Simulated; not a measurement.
**Two states of CuF2**

```
Cu F
1.0
     4.67306    0.00000    0.00000
     0.00000    4.67306    0.00000
     0.00000    0.00000    3.07184
Cu F
2 4
Direct
  0.00000 0.00000 0.00000
  0.50000 0.50000 0.50000
  0.30400 0.30400 0.00000
  0.69600 0.69600 0.00000
  0.80400 0.19600 0.50000
  0.19600 0.80400 0.50000
```

Method: PBE, with U_eff = 5.81 eV on Cu d (all-electron-ortho-atomic projectors); PAW, plane waves to 420 eV, 5×5×8 Γ-centred mesh, fermi-dirac occupations (width 0.1 eV), atoms fixed.

State A: Cu1 down, Cu2 up (collinear spin). State B: Cu1 up, Cu2 up (collinear spin).

Which state is lower, and how do they differ?

State A is lower by 3.5 meV an atom at zero smearing.

```
state  free energy (meV/atom)  largest moment in a small sphere (μB)  net moment (μB/cell)  gap on mesh (eV)  pressure (GPa)  largest force (eV/Å)
    A                     0.0                                   0.81                  0.00              2.03             7.7                  1.20
    B                     3.5                                   0.83                  2.00              1.56             7.9                  1.17
```

Origin: a known structure type with other elements, at an estimated volume, so it need not be a known compound. Caveats: an odd or shifted mesh can miss the band edges, so this level's true gap may be smaller.

Run times: of two timed runs behind this (inputs of 6 atoms), the shorter took 68 s of wall time and the longer 85 s, on one thread (processor not recorded). The program was a development build.
